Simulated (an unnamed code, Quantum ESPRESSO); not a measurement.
# Work function of Ti(0001), 4 layers, one monolayer of Pd on top sites, part 3 of 8

How much energy does it take to lift an electron out of Ti(0001), 4 layers, one monolayer of Pd on top sites, and how far do the settings matter?

Quantum ESPRESSO 7.5; plane-wave DFT, PBE, GBRV ultrasoft pseudopotentials; geometry and cross-check by the unnamed code with PAW datasets.

So far. Step 4 (Potential by pp.x): The vacuum is flat to 0.8 meV/Å, so its level is well defined. Inside the slab the curve depends on the local part of the pseudopotentials; only the vacuum level has a meaning of its own. Step 5 (Macroscopic average): Where the running mean is not flat inside, average.x's window, rounded to the grid, doesn't match the spacings there.

**6. Valence density**

plot_num = 0 writes the valence density.

Contents of rho.in:

```
&inputpp
  prefix = 'scf'
  outdir = './out'
  filplot = 'rho.dat'
  plot_num = 0
/
```

Launch:

```console
$ OMP_NUM_THREADS=1 mpirun -n 4 pp.x -in rho.in > rho.out
```

The program printed:

```text
[banner, memory and clock lines left out]
Program POST-PROC v.7.5 starts

          URL

     ./out/scf.save/

     IMPORTANT: XC functional enforced from input :
     Exchange-correlation= PBE
                           (   1   4   3   4   0   0   0)
     Any further DFT definition will be discarded
     Please, verify this is what you really want

     Check: negative core charge=   -0.000003

     negative rho (up, down):  8.790E-02 0.000E+00

     Adding external electric field

     Computed dipole along edir(3) :
        Dipole               -0.0062 Ry au,         -0.0157 Debye
        Dipole field         -0.0001 Ry au,

        Potential amp.        0.0055 Ry
        Total length         47.2164 bohr

     Calling punch_plot, plot_num =   0
     Writing data to file  rho.dat
     Message from routine chdens:
     namelist plot not found or invalid, exiting
```

Numbers from this step:

| Quantity | Value |
| --- | --- |
| electrons by integration | 64.00 e |

The valence density, planar mean oscillates, so the rows of the table below give means over windows of 2.37 Å about each position, cut where the curve ends. Its maxima inside the range that stand out by 2 % of the span (Å: e/Å³): 8.3: 1.40, 10.6: 1.40, 13.1: 1.41, 15.3: 1.41, 17.7: 1.77. Its minima: 9.5: 0.191, 11.8: 0.183, 14.1: 0.203, 16.3: 0.202.

Mean over planes. The valence density, planar mean by z; means over each step:

z (Å), valence density, planar mean (e/Å³) and a bar:
```
     3.56       0.00 
     5.93       0.02 #
     8.29       0.66 ######################
    10.67       0.67 #######################
    13.04       0.68 #######################
    15.41       0.68 #######################
    17.77       0.88 ##############################
    20.14       0.01 
    22.52       0.00
```

Valence density in the ca plane at fractional y = 0.000, with atoms of Ti and Pd within 0.2 Å of it. It is the smooth field of the valence electrons, not physical close to the nuclei.

Ten steps, logarithmic in the rise over the least value, from '0' (-0.01 × 1e0 e/Å³) to '9' (8.26 × 1e0 e/Å³), each cell a mean:
```
22235899732222223699964699984100000000000000
22223677422223222467643478853100000000000000
33222333222233322233322344432100000000000000
43222222222344322222222222221000000000000000
43222232222344322223222233321100000000000000
33223455322233322356533356642100000000000000
22224798632222223589854589974100000000000000
22236989732222223698964695985210000000000000
```
Columns run along c (16.0 Å, from fractional 0.32 to 0.94 of the cell), rows up along a (3.0 Å). Atoms in or near the plane, at fractional coordinates: Ti at (0.41, 0.00), Ti at (0.59, 0.00), Pd at (0.67, 0.00).

The density integrates to 64.000 electrons, as the 64 of the input ask.

**7. Projected density of states**

Projections on atomic orbitals tell which layers and orbitals hold the states near the zero of energy.

Contents of pdos.in:

```
&projwfc
  prefix = 'scf'
  outdir = './out'
  filpdos = 'pdos'
  Emin = -4.282
  Emax = 7.718
  DeltaE = 0.1
  ngauss = 0
  degauss = 0.01
/
```

Launch:

```console
$ OMP_NUM_THREADS=1 mpirun -n 4 projwfc.x -in pdos.in > pdos.out
```

The program printed:

```text
[banner, memory and clock lines left out]
Program PROJWFC v.7.5 starts

          URL

     ./out/scf.save/

     IMPORTANT: XC functional enforced from input :
     Exchange-correlation= PBE
                           (   1   4   3   4   0   0   0)
     Any further DFT definition will be discarded
     Please, verify this is what you really want

     Check: negative core charge=   -0.000003

     negative rho (up, down):  8.790E-02 0.000E+00

     Adding external electric field

     Computed dipole along edir(3) :
        Dipole               -0.0062 Ry au,         -0.0157 Debye
        Dipole field         -0.0001 Ry au,

        Potential amp.        0.0055 Ry
        Total length         47.2164 bohr

     Gaussian broadening (read from input): ngauss,degauss=   0    0.010000

     Calling projwave ....
     one sub-group per band group will be used

     linear algebra parallelized on   4 procs

  Problem Sizes
  natomwfc =           52
  nx       =           26
  nbnd     =           38
  nkstot   =           74
  npwx     =         1454
  nkb      =           90

     Atomic states used for projection
     (read from pseudopotential files):

     state #   1: atom   1 (Ti ), wfc  1 (l=0 m= 1)
     state #   2: atom   1 (Ti ), wfc  2 (l=1 m= 1)
     state #   3: atom   1 (Ti ), wfc  2 (l=1 m= 2)
     state #   4: atom   1 (Ti ), wfc  2 (l=1 m= 3)
     state #   5: atom   1 (Ti ), wfc  3 (l=0 m= 1)
     state #   6: atom   1 (Ti ), wfc  4 (l=2 m= 1)
     state #   7: atom   1 (Ti ), wfc  4 (l=2 m= 2)
     state #   8: atom   1 (Ti ), wfc  4 (l=2 m= 3)
     state #   9: atom   1 (Ti ), wfc  4 (l=2 m= 4)
     state #  10: atom   1 (Ti ), wfc  4 (l=2 m= 5)
     state #  11: atom   2 (Ti ), wfc  1 (l=0 m= 1)
     state #  12: atom   2 (Ti ), wfc  2 (l=1 m= 1)
     state #  13: atom   2 (Ti ), wfc  2 (l=1 m= 2)
     state #  14: atom   2 (Ti ), wfc  2 (l=1 m= 3)
     state #  15: atom   2 (Ti ), wfc  3 (l=0 m= 1)
     state #  16: atom   2 (Ti ), wfc  4 (l=2 m= 1)
     state #  17: atom   2 (Ti ), wfc  4 (l=2 m= 2)
     state #  18: atom   2 (Ti ), wfc  4 (l=2 m= 3)
     state #  19: atom   2 (Ti ), wfc  4 (l=2 m= 4)
     state #  20: atom   2 (Ti ), wfc  4 (l=2 m= 5)
     state #  21: atom   3 (Ti ), wfc  1 (l=0 m= 1)
     state #  22: atom   3 (Ti ), wfc  2 (l=1 m= 1)
     state #  23: atom   3 (Ti ), wfc  2 (l=1 m= 2)
     state #  24: atom   3 (Ti ), wfc  2 (l=1 m= 3)
     state #  25: atom   3 (Ti ), wfc  3 (l=0 m= 1)
     state #  26: atom   3 (Ti ), wfc  4 (l=2 m= 1)
     state #  27: atom   3 (Ti ), wfc  4 (l=2 m= 2)
     state #  28: atom   3 (Ti ), wfc  4 (l=2 m= 3)
     state #  29: atom   3 (Ti ), wfc  4 (l=2 m= 4)
     state #  30: atom   3 (Ti ), wfc  4 (l=2 m= 5)
     state #  31: atom   4 (Ti ), wfc  1 (l=0 m= 1)
     state #  32: atom   4 (Ti ), wfc  2 (l=1 m= 1)
     state #  33: atom   4 (Ti ), wfc  2 (l=1 m= 2)
     state #  34: atom   4 (Ti ), wfc  2 (l=1 m= 3)
     state #  35: atom   4 (Ti ), wfc  3 (l=0 m= 1)
     state #  36: atom   4 (Ti ), wfc  4 (l=2 m= 1)
     state #  37: atom   4 (Ti ), wfc  4 (l=2 m= 2)
     state #  38: atom   4 (Ti ), wfc  4 (l=2 m= 3)
     state #  39: atom   4 (Ti ), wfc  4 (l=2 m= 4)
     state #  40: atom   4 (Ti ), wfc  4 (l=2 m= 5)
     state #  41: atom   5 (Pd ), wfc  1 (l=1 m= 1)
     state #  42: atom   5 (Pd ), wfc  1 (l=1 m= 2)
     state #  43: atom   5 (Pd ), wfc  1 (l=1 m= 3)
     state #  44: atom   5 (Pd ), wfc  2 (l=2 m= 1)
     state #  45: atom   5 (Pd ), wfc  2 (l=2 m= 2)
     state #  46: atom   5 (Pd ), wfc  2 (l=2 m= 3)
     state #  47: atom   5 (Pd ), wfc  2 (l=2 m= 4)
     state #  48: atom   5 (Pd ), wfc  2 (l=2 m= 5)
     state #  49: atom   5 (Pd ), wfc  3 (l=0 m= 1)
     state #  50: atom   5 (Pd ), wfc  4 (l=1 m= 1)
     state #  51: atom   5 (Pd ), wfc  4 (l=1 m= 2)
     state #  52: atom   5 (Pd ), wfc  4 (l=1 m= 3)

[... projections of each state ...]
Lowdin Charges:

     Atom #   1: total charge =  11.6581, s =  3.0899,
     Atom #   1: total charge =  11.6581, p =  5.9901, pz=  1.9969, px=  1.9966, py=  1.9966,
     Atom #   1: total charge =  11.6581, d =  2.5782, dz2=  0.4617, dxz=  0.4965, dyz=  0.4965, dx2-y2=  0.5617, dxy=  0.5617,
     Atom #   2: total charge =  11.6425, s =  3.0409,
     Atom #   2: total charge =  11.6425, p =  5.9905, pz=  1.9965, px=  1.9970, py=  1.9970,
     Atom #   2: total charge =  11.6425, d =  2.6111, dz2=  0.5706, dxz=  0.4767, dyz=  0.4767, dx2-y2=  0.5435, dxy=  0.5435,
     Atom #   3: total charge =  11.6325, s =  3.0269,
     Atom #   3: total charge =  11.6325, p =  5.9895, pz=  1.9958, px=  1.9969, py=  1.9969,
     Atom #   3: total charge =  11.6325, d =  2.6162, dz2=  0.5872, dxz=  0.4616, dyz=  0.4616, dx2-y2=  0.5529, dxy=  0.5529,
     Atom #   4: total charge =  11.2869, s =  2.7664,
     Atom #   4: total charge =  11.2869, p =  5.9765, pz=  1.9860, px=  1.9952, py=  1.9952,
     Atom #   4: total charge =  11.2869, d =  2.5440, dz2=  0.5827, dxz=  0.4222, dyz=  0.4222, dx2-y2=  0.5585, dxy=  0.5585,
     Atom #   5: total charge =  16.5430, s =  0.4753,
     Atom #   5: total charge =  16.5430, p =  6.9361, pz=  2.1748, px=  2.3806, py=  2.3806,
     Atom #   5: total charge =  16.5430, d =  9.1316, dz2=  1.7806, dxz=  1.8239, dyz=  1.8239, dx2-y2=  1.8516, dxy=  1.8516,
     Spilling Parameter:   0.0193
```

Read from the output:

| Quantity | Value |
| --- | --- |
| spilling of the projection | 0.0193 |

Projected DOS an atom over height of the atomic layer and energy from the Fermi level. Columns are the atomic layers from the bottom up.

Values in states/eV, 22 rows by 5 columns, each cell a mean:
```
2.28 1.75 1.80 1.90 0.64
2.53 1.32 1.30 0.94 0.41
1.76 0.92 0.81 0.71 0.64
1.65 1.73 1.68 1.25 0.81
1.33 1.02 1.00 0.86 1.22
0.91 1.11 1.21 0.93 1.43
1.00 1.20 1.29 1.20 3.13
0.74 1.05 0.95 0.72 4.69
0.42 0.63 0.48 0.42 3.25
0.33 0.30 0.49 0.82 3.47
0.26 0.25 0.28 0.38 3.03
0.15 0.19 0.23 0.57 3.48
0.15 0.16 0.15 0.14 0.50
0.10 0.19 0.16 0.17 0.26
0.06 0.11 0.07 0.09 0.12
0.02 0.07 0.09 0.07 0.05
0.01 0.04 0.06 0.05 0.03
0.00 0.00 0.00 0.00 0.00
0.00 0.00 0.00 0.00 0.00
0.00 0.00 0.00 0.00 0.00
0.00 0.00 0.00 0.00 0.00
0.00 0.00 0.00 0.00 0.00
```
Columns: height of the atomic layer (Å) from 8.3 to 17.6; rows upwards: energy from the Fermi level (eV) from -8 to 0.7.

The atomic orbitals miss 1.9 % of the occupied states; for empty states the projections can miss much more.

**8. SCF with pw.x: open boundaries by the effective screening medium**

The effective screening medium with bc1 puts vacuum on both sides and removes the images along the normal. The slab must sit about z = 0, symmetry is kept, and the .esm1 file holds the planar potential.

Contents of esm.in:

```
&control
  prefix = 'esm'
  outdir = './out'
  pseudo_dir = './pseudo'
  calculation = 'scf'
  tprnfor = .true.
/
&system
  ibrav = 0
  nat = 5
  ntyp = 2
  ecutwfc = 40
  ecutrho = 200
  occupations = 'smearing'
  smearing = 'mv'
  degauss = 0.02
  assume_isolated = 'esm'
  esm_bc = 'bc1'
/
&electrons
  conv_thr = 1e-07
  mixing_beta = 0.4
  electron_maxstep = 120
  mixing_mode = 'local-TF'
/
ATOMIC_SPECIES
  Ti  47.8670  ti_pbe_v1.4.uspp.F.UPF
  Pd  106.4200  pd_pbe_v1.4.uspp.F.UPF
CELL_PARAMETERS angstrom
  2.95000000002073 0.00000000000000 0.00000000000000
  1.47500000001037 2.55477494118205 0.00000000000000
  0.00000000000000 0.00000000000000 26.02690000000000
ATOMIC_POSITIONS crystal
  Ti  0.666666666667 0.666666666667 -0.177924516972
  Ti  0.000000000000 0.000000000000 -0.087929165972
  Ti  0.666666666667 0.666666666667 0.003112423835
  Ti  -0.000000000000 0.000000000000 0.089953020647
  Pd  -0.000000000000 0.000000000000 0.177924516972
K_POINTS automatic
  12 12 1 0 0 0
```

Launch:

```console
$ OMP_NUM_THREADS=1 mpirun -n 4 pw.x -nk 4 -in esm.in > esm.out
```

The program printed:

```text
[banner, memory and clock lines left out]
Program PWSCF v.7.5 starts
[citation notice left out]

[...]
Message from routine setup:
[...]
bravais-lattice index     =            0
     lattice parameter (alat)  =       5.5747  a.u.
     unit-cell volume          =    1323.7126 (a.u.)^3
     number of atoms/cell      =            5
     number of atomic types    =            2
     number of electrons       =        64.00
     number of Kohn-Sham states=           38
     kinetic-energy cutoff     =      40.0000  Ry
     charge density cutoff     =     200.0000  Ry
     scf convergence threshold =      1.0E-07
     mixing beta               =       0.4000
     number of iterations used =            8  local-TF  mixing
     Exchange-correlation=  SLA  PW   PBX  PBC
                           (   1   4   3   4   0   0   0)

     Effective Screening Medium Method
     Boundary Conditions: Vacuum-Slab-Vacuum
     total charge in unit cell        =   0.0000
     grid points for fit at edges     =        4

[...]
PseudoPot. # 1 for Ti read from file:
     ./pseudo/ti_pbe_v1.4.uspp.F.UPF
     Pseudo is Ultrasoft + core correction, Zval = 12.0
     Generated by new atomic code, or converted to UPF format
     Using radial grid of  851 points,  6 beta functions with:
                l(1) =   0
                l(2) =   0
                l(3) =   1
                l(4) =   1
                l(5) =   2
                l(6) =   2
     Q(r) pseudized with  6 coefficients,  rinner =    1.000   1.000   1.000
                                                       1.000   1.000

     PseudoPot. # 2 for Pd read from file:
     ./pseudo/pd_pbe_v1.4.uspp.F.UPF
     Pseudo is Ultrasoft + core correction, Zval = 16.0
     Generated by new atomic code, or converted to UPF format
     Using radial grid of  887 points,  6 beta functions with:
                l(1) =   0
                l(2) =   0
                l(3) =   1
                l(4) =   1
                l(5) =   2
                l(6) =   2
     Q(r) pseudized with  8 coefficients,  rinner =    1.130   1.130   1.130
                                                       1.130   1.130

     atomic species   valence    mass     pseudopotential
     Ti               12.00    47.86700     Ti( 1.00)
     Pd               16.00   106.42000     Pd( 1.00)

      6 Sym. Ops. (no inversion) found

[...]
number of k points=    19  Marzari-Vanderbilt smearing, width (Ry)=  0.0200
[...]
Dense  grid:    63437 G-vectors     FFT dimensions: (  25,  25, 225)

     Smooth grid:    45343 G-vectors     FFT dimensions: (  24,  24, 200)

     Check: negative core charge=   -0.000003

     Initial potential from superposition of free atoms

     starting charge      59.4998, renormalised to      64.0000

     negative rho (up, down):  9.281E-02 0.000E+00
     Starting wfcs are   52 randomized atomic wfcs

     Self-consistent Calculation

     iteration #  1     ecut=    40.00 Ry     beta= 0.40
     Davidson diagonalization with overlap
     c_bands:  1 eigenvalues not converged
     c_bands:  3 eigenvalues not converged
     ethr =  1.00E-02,  avg # of iterations = 36.1

     negative rho (up, down):  4.214E-01 0.000E+00

     total energy              =    -576.85518092 Ry
     estimated scf accuracy    <    2859.74277729 Ry

     iteration #  2     ecut=    40.00 Ry     beta= 0.40
[...]
c_bands:  5 eigenvalues not converged
[...]
negative rho (up, down):  3.824E-01 0.000E+00

[...]
total energy              =    -676.05756687 Ry
     estimated scf accuracy    <     261.62762387 Ry

     iteration #  3     ecut=    40.00 Ry     beta= 0.40
[...]
c_bands:  5 eigenvalues not converged
[...]
negative rho (up, down):  3.741E-01 0.000E+00

[...]
total energy              =    -689.94843059 Ry
     estimated scf accuracy    <     526.36263313 Ry

     iteration #  4     ecut=    40.00 Ry     beta= 0.40
[...]
negative rho (up, down):  4.291E-01 0.000E+00

[...]
total energy              =    -712.61271706 Ry
     estimated scf accuracy    <     532.05672634 Ry

     iteration #  5     ecut=    40.00 Ry     beta= 0.40
[...]
negative rho (up, down):  1.217E+00 0.000E+00

[...]
total energy              =    -625.68253034 Ry
     estimated scf accuracy    <     586.31387223 Ry

     iteration #  6     ecut=    40.00 Ry     beta= 0.40
[...]
c_bands:  1 eigenvalues not converged
     c_bands:  1 eigenvalues not converged
     c_bands:  1 eigenvalues not converged
     c_bands:  2 eigenvalues not converged
[...]
negative rho (up, down):  5.271E-01 0.000E+00

[...]
total energy              =    -671.63593227 Ry
     estimated scf accuracy    <     185.78826130 Ry

[...]
iteration # 97     ecut=    40.00 Ry     beta= 0.40
[...]
negative rho (up, down):  8.600E-02 0.000E+00

[...]
total energy              =    -675.62000072 Ry
     estimated scf accuracy    <       0.00000196 Ry

     iteration # 98     ecut=    40.00 Ry     beta= 0.40
[...]
c_bands:  1 eigenvalues not converged
     c_bands:  1 eigenvalues not converged
     c_bands:  1 eigenvalues not converged
[...]
negative rho (up, down):  8.604E-02 0.000E+00

[...]
total energy              =    -675.61998025 Ry
     estimated scf accuracy    <       0.00000226 Ry

     iteration # 99     ecut=    40.00 Ry     beta= 0.40
[...]
negative rho (up, down):  8.604E-02 0.000E+00

[...]
total energy              =    -675.61997554 Ry
     estimated scf accuracy    <       0.00000018 Ry

     iteration #100     ecut=    40.00 Ry     beta= 0.40
[...]
c_bands:  2 eigenvalues not converged
     c_bands:  2 eigenvalues not converged
[...]
negative rho (up, down):  8.603E-02 0.000E+00

[...]
End of self-consistent calculation

          k = 0.0000 0.0000 0.0000 (  5715 PWs)   bands (ev):

   -61.4366 -61.4342 -61.2378 -61.1788 -54.7209 -54.2719 -54.2719 -37.9229
   -37.8366 -37.5393 -37.4036 -37.4036 -37.3995 -37.3995 -37.2898 -37.2206
   -37.2206 -37.1739 -37.1739 -10.3768  -9.7336  -8.9439  -8.0636  -7.3447
    -7.0082  -6.8490  -6.8490  -6.2801  -6.2801  -4.5811  -4.1271  -4.0291
    -3.8075  -3.7943  -3.7348  -3.7294  -3.6529  -3.6038

          k = 0.0000 0.0962 0.0000 (  5701 PWs)   bands (ev):

   -61.4317 -61.4293 -61.2328 -61.1755 -54.7198 -54.2815 -54.2743 -37.9127
   -37.8310 -37.5466 -37.4367 -37.4244 -37.4109 -37.4070 -37.2947 -37.2427
   -37.2283 -37.2008 -37.1791 -10.1883  -9.5528  -8.7863  -7.9516  -7.2256
    -6.9369  -6.8748  -6.7450  -6.4431  -6.3049  -4.6195  -4.3325  -4.1289
    -3.9257  -3.9144  -3.7019  -3.6785  -3.5646  -3.5510

[...]
the Fermi energy is    -4.4752 ev

!    total energy              =    -675.61997391 Ry
     estimated scf accuracy    <       0.00000005 Ry
     smearing contrib. (-TS)   =      -0.00222191 Ry
     internal energy E=F+TS    =    -675.61775200 Ry

     The total energy is F=E-TS. E is the sum of the following terms:
     one-electron contribution =   13861.25080457 Ry
     hartree contribution      =   -6946.20690291 Ry
     xc contribution           =    -103.33186836 Ry
     ewald contribution        =   -7487.32978530 Ry

     convergence has been achieved in 100 iterations

     negative rho (up, down):  8.603E-02 0.000E+00

     Forces acting on atoms (cartesian axes, Ry/au):

     atom    1 type  1   force =     0.00000000    0.00000000    0.02359597
     atom    2 type  1   force =     0.00000000    0.00000000   -0.02354381
     atom    3 type  1   force =     0.00000000    0.00000000    0.00149104
     atom    4 type  1   force =     0.00000000    0.00000000   -0.00326128
     atom    5 type  2   force =    -0.00000000   -0.00000000    0.00192698

     Total force =     0.033581     Total SCF correction =     0.001208

[...]
```

This step gave:

- free energy: -9192.2780 eV
- Fermi energy: -4.475 eV
- vacuum line at the lower end of the cell, over the Fermi level: 4.447 eV
- vacuum line at the upper end of the cell, over the Fermi level: 4.503 eV

The potential energy, planar mean oscillates, so the rows of the table below give means over windows of 2.32 Å about each position, cut where the curve ends. Its maxima inside the range that stand out by 2 % of the span (Å: eV): -3.5: -0.174, -1.2: -0.296, 1.2: -0.902, 3.6: 0.257. Its minima: -4.6: -19.6, -2.3: -19.3, 0.1: -19.3, 2.3: -19.6, 4.6: -9.91.

Electrostatic potential energy of an electron; zero at the Fermi level. The potential energy, planar mean by z; means over each step:

```csv
z (Å),"potential energy, planar mean (eV)"
-11.80,4.45
-9.48,4.44
-7.16,3.93
-4.84,-8.70
-2.52,-8.68
-0.20,-8.72
2.12,-9.03
4.44,-4.71
6.76,3.96
9.08,4.50
11.40,4.50
```

The vacuum levels are read from the outermost 0.7 Å of the cell on either side.

The run needed 100 iterations to bring the estimated error under 1e-07 Ry; the largest force on any atom, held or free, is 0.61 eV/Å.

The upper level is 4.503 eV against 4.515 eV from the periodic run.

(Part 3 of 8 ends here.)

[Logs are printed without paths, hosts, clocks, repeated set-up lines and the standing remarks that a program may print on its own settings, such as how far it seeks lower states.]

[Hosts, paths, dates, database ids (printed as entryN), source tags and the programs' standing remarks are cut or masked in the printed files.]

[Maps of the electrostatic potential energy from the unnamed code leave out the sawtooth potential of an applied field or a dipole correction, so their vacuum need not be flat; planar profiles and work functions include it.]
